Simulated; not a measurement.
Input and command of a plane-wave DFT calculation:

```yaml
crystal:
  lattice:
    - [3.123571, 0.0, 0.0]
    - [-1.561786, 2.705092, 0.0]
    - [0.0, 0.0, 7.651156]
  atoms:
    - { symbol: Li, position: [0.0, 0.0, 0.0] }
    - { symbol: B, position: [0.66666667, 0.33333333, 0.16666667] }
    - { symbol: Li, position: [0.33333333, 0.66666667, 0.33333333] }
    - { symbol: B, position: [0.0, 0.0, 0.5] }
    - { symbol: Li, position: [0.66666667, 0.33333333, 0.66666667] }
    - { symbol: B, position: [0.33333333, 0.66666667, 0.83333333] }
basis:
  ecutwfc: 420
kpoints:
  mp_grid: { grid: [6, 6, 4] }
hamiltonian:
  xc: pbe
scf:
  occupations: { method: gaussian, width: 0.1 }
output:
  forces: true
  stress: true
  eigenvalues: true
```

```bash
dft run input.yaml --threads 1 --pin off --max-ram 2560MiB --backend cpu --events-out ev --progress --plain --runs-dir out
```

Processor: Arm Neoverse V1, 1 thread, on a host shared with other jobs.

Q: How long does it run, and how much memory does it take?

A: About 1.4 s on 1 thread of Arm Neoverse V1, with other jobs on the host, peak memory 0.31 GiB. It solves 15 bands at 24 k points (the mesh reduced by the symmetry that the task leaves, which can be less than the crystal's) with about 1249 plane waves, in 6 SCF iterations.
